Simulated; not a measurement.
**Equation of state of zinc, diamond**

All numbers below come from DFT, RPBE, plane waves (420 eV) with PAW, scalar-relativistic. (PAW data from PBE, frozen cores regenerated.)

The cell is scaled uniformly from the relaxed one, with fractional coordinates and shape fixed. Energies are extrapolated to zero smearing, pressures are those at the given smearing. Magnetic state: spin not included.

```csv
V (Å³/atom),E − E₀ (meV/atom),P (GPa)
23.437,29.0,3.41
24.503,11.9,1.98
25.568,2.8,0.89
26.633,0.0,0.04
27.699,2.1,-0.61
28.764,8.0,-1.11
29.829,16.7,-1.49
```

**Question.** Fit a third-order Birch-Murnaghan equation.

**Answer.** V₀ = 26.66 Å³/atom, B₀ = 18.1 GPa, B₀′ = 5.4.

Run times: 7 timed runs behind this (RPBE equation of state) needed 1.4 to 1.7 s of wall time each (median 1.6 s), on 2 threads of Intel Xeon Platinum 8375C (Ice Lake). Shared hosts; development build.
